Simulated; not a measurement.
A MoS2 bilayer, stacking AA at its r2SCAN+rVV10 geometry, run in a plane-wave code at 4 levels of theory. The cell comes from a prototype generator: it can be a known phase or a hypothetical one. No magnetic order is allowed.

The LDA input:
```yaml
crystal:
  lattice:
    - [3.1715134093, 0.0, 0.0]
    - [-1.5857567047, 2.7466111809, 0.0]
    - [0.0, 0.0, 43.3800358432]
  atoms:
    - { symbol: Mo, position: [0.3333333333, 0.6666666667, 0.2440303519] }
    - { symbol: S, position: [0.6666666667, 0.3333333333, 0.2799013516] }
    - { symbol: S, position: [0.6666666667, 0.3333333333, 0.2081633878] }
    - { symbol: Mo, position: [0.3333333333, 0.6666666667, 0.4014278515] }
    - { symbol: S, position: [0.6666666667, 0.3333333333, 0.4372948156] }
    - { symbol: S, position: [0.6666666667, 0.3333333333, 0.3655568518] }
  periodic: [true, true, false]
kpoints:
  mp_grid: { grid: [12, 12, 1] }
  band_path:
    path: [[0.0, 0.0, 0.0], [0.5, 0.0, 0.0], [0.3333333333, 0.3333333333, 0.0]]
    npoints: 1
hamiltonian:
  xc: lda
scf:
  occupations: { method: fixed }
  n_extra_bands: 5
output:
  forces: true
  stress: true
  eigenvalues: true
```

Main results, then, where recorded, the levels near the gap in eV from the Fermi energy (columns number the bands from 0), one row a point of the path (Γ, M, K):
```
Crystal: 6 atoms, lattice volume = 377.880 Å³
Symmetry: 12 space group operations
Space group: P-6m2 (ITA 187)
```
```
Basis set: ecut = 420 eV, 7381 PW (Γ)
k-points: 19 of 144 (time reversal used)
SCF converged after 9 iterations
Free energy (F): -13169.529728 eV
Fermi energy:    -5.930367 eV
--- Forces (eV/Å), atoms counted from 1 ---
  atom   1  Mo      0.00000      0.00000    -0.00673
  atom   2  S       0.00000      0.00000    -0.38083
  atom   3  S       0.00000      0.00000      0.40111
  atom   4  Mo      0.00000      0.00000      0.00673
  atom   5  S       0.00000      0.00000    -0.40111
  atom   6  S       0.00000      0.00000      0.38083
--- 2D stress c σ (N/m, compression-positive) ---
       -7.095140       0.000000       0.000000
        0.000000      -7.095140       0.000000
        0.000000       0.000000       0.000000
  P = ½ c Tr σ = -7.0951 N/m
```
```tsv
band_23	band_24	band_25	band_26	band_27	band_28
-1.730	-0.416	0.000	2.535	2.535	2.559
-1.176	-0.946	-0.783	2.018	2.024	2.492
-2.206	-0.291	-0.262	1.425	1.428	2.667
```

The LDA gap is indirect, 1.42 eV (Γ to K), below the direct gap of 1.69 eV at K.

PBE+SOC. Against the first input these blocks differ (the band path and keys that only write files left aside):
```yaml
hamiltonian:
  xc: pbe
scf:
  occupations: { method: fixed }
  n_extra_bands: 10
magnetization:
  noncollinear: true
  spin_orbit: true
```

```
Basis set: ecut = 420 eV, 7381 PW (Γ)
k-points: 19 of 144 (time reversal used)
SCF converged after 10 iterations
Free energy (F): -13527.962294 eV
Fermi energy:    -5.695895 eV
--- Forces (eV/Å), atoms counted from 1 ---
  atom   1  Mo      0.00000      0.00000    -0.01225
  atom   2  S       0.00000      0.00000      0.14087
  atom   3  S       0.00000      0.00000    -0.21322
  atom   4  Mo      0.00000      0.00000      0.01225
  atom   5  S       0.00000      0.00000      0.21322
  atom   6  S       0.00000      0.00000    -0.14087
--- 2D stress c σ (N/m, compression-positive) ---
        2.281626       0.000000       0.000000
        0.000000       2.281626       0.000000
        0.000000       0.000000       0.000000
  P = ½ c Tr σ = 2.2816 N/m
```
```tsv
band_46	band_47	band_48	band_49	band_50	band_51	band_52	band_53	band_54	band_55	band_56	band_57
-1.720	-1.720	-0.389	-0.389	0.000	0.000	2.494	2.494	2.517	2.517	2.574	2.574
-1.213	-1.213	-0.940	-0.940	-0.790	-0.790	2.020	2.020	2.027	2.027	2.517	2.517
-2.268	-2.244	-0.352	-0.326	-0.205	-0.177	1.434	1.437	1.437	1.439	2.714	2.749
```

The PBE+SOC gap is indirect, 1.43 eV (Γ to K), below the direct gap of 1.61 eV at K. With the atoms held, the mean in-plane stress is +2.28 N/m (compression positive).

Q: In the first input these blocks are replaced (the band path and keys that only write files left aside):
```yaml
kpoints:
  mp_grid: { grid: [6, 6, 1] }
hamiltonian:
  xc: pbe0
```
What comes out?

A:
```
Basis set: ecut = 420 eV, 7381 PW (Γ)
k-points: 7 of 36 (time reversal used)
hybrid outer 1: dexx = +3.391e-2 eV, tail = 5.16e-5 eV
hybrid outer 2: dexx = +5.870e-6 eV, tail = 2.59e-8 eV, Δε = 2.76e-3 eV, ΔF = 1.57e-3 eV/Å
hybrid SCF converged: 2 outer / 18 inner (+6 warm-up)
Free energy (F): -13531.591549 eV
Fermi energy:    -6.529419 eV
--- Forces (eV/Å), atoms counted from 1 ---
  atom   1  Mo      0.00000      0.00000    -0.01332
  atom   2  S       0.00000      0.00000    -0.37459
  atom   3  S       0.00000      0.00000      0.30157
  atom   4  Mo      0.00000      0.00000      0.01332
  atom   5  S       0.00000      0.00000    -0.30157
  atom   6  S       0.00000      0.00000      0.37459
--- 2D stress c σ (N/m, compression-positive) ---
       -3.710648       0.000000       0.000000
        0.000000      -3.710648       0.000000
        0.000000       0.000000       0.000000
  P = ½ c Tr σ = -3.7106 N/m
```
```tsv
band_23	band_24	band_25	band_26	band_27	band_28
-1.928	-0.425	0.000	4.025	4.025	4.048
-1.402	-1.091	-0.930	3.422	3.429	3.973
-2.640	-0.221	-0.193	2.627	2.629	4.266
```
PBE0 gives an indirect gap of 2.63 eV, from Γ to K; the least direct gap is 2.82 eV at K. The mean in-plane stress at these positions is -3.7 N/m, compression counted positive. The stress of a hybrid is loosely converged here.

Q: In the first input these blocks are replaced (the band path and keys that only write files left aside):
```yaml
kpoints:
  mp_grid: { grid: [6, 6, 1] }
hamiltonian:
  xc: hf
```
What comes out?

A:
```
Basis set: ecut = 420 eV, 7381 PW (Γ)
k-points: 7 of 36 (time reversal used)
hybrid outer 1: dexx = +2.116e0 eV, tail = 7.74e-3 eV
hybrid outer 2: dexx = +2.536e-3 eV, tail = 9.94e-5 eV, Δε = 4.62e-2 eV, ΔF = 1.07e-1 eV/Å
hybrid outer 3: dexx = +2.810e-5 eV, tail = 1.66e-6 eV, Δε = 8.56e-3 eV, ΔF = 4.33e-3 eV/Å
hybrid outer 4: dexx = +4.737e-7 eV, tail = 3.00e-8 eV, Δε = 7.71e-4 eV, ΔF = 9.49e-5 eV/Å
hybrid SCF converged: 4 outer / 40 inner (+7 warm-up)
Free energy (F): -13361.826726 eV
Fermi energy:    -7.784616 eV
--- Forces (eV/Å), atoms counted from 1 ---
  atom   1  Mo      0.00000      0.00000    -0.02757
  atom   2  S       0.00000      0.00000    -0.62834
  atom   3  S       0.00000      0.00000      0.46315
  atom   4  Mo      0.00000      0.00000      0.02757
  atom   5  S       0.00000      0.00000    -0.46315
  atom   6  S       0.00000      0.00000      0.62834
--- 2D stress c σ (N/m, compression-positive) ---
        2.839631       0.000000       0.000000
        0.000000       2.839631       0.000000
        0.000000       0.000000       0.000000
  P = ½ c Tr σ = 2.8396 N/m
```
```tsv
band_23	band_24	band_25	band_26	band_27	band_28
-2.705	-1.176	-0.672	8.126	8.126	8.635
-2.393	-1.890	-1.720	7.803	7.811	8.076
-4.115	-0.030	0.000	5.681	5.683	8.941
```
With Hartree-Fock the gap is 5.68 eV and direct, at K. The mean in-plane stress at these positions is +2.8 N/m, compression counted positive. The stress of a hybrid is loosely converged here.

Small level splittings and stresses of the hybrids carry the error of their coarser meshes.

Totals of different functionals, or with and without spin-orbit coupling, can't be compared.

Only the levels marked +SOC include spin-orbit coupling.

The meshes of the hybrids are coarse, so their gaps aren't converged to the digits shown.

Time and hardware: 7 timed runs behind this (inputs of 6 atoms) needed 6.8 s to 2.6 min of wall time each (median 54 s), on 4 threads of Arm Neoverse V2. Of these: LDA single point, 6.8 s; PBE band structure, 10 s; r2SCAN+rVV10 relaxation, 1.8 min; PBE0 single point, 1.8 min. Launch command: `dft run input.yaml --threads 4 --pin off --max-ram 7372MiB --backend cpu --events-out ev --progress --plain --runs-dir out`. This isn't a like-for-like benchmark. The hosts were shared, so the times are rough. The program was a development build.
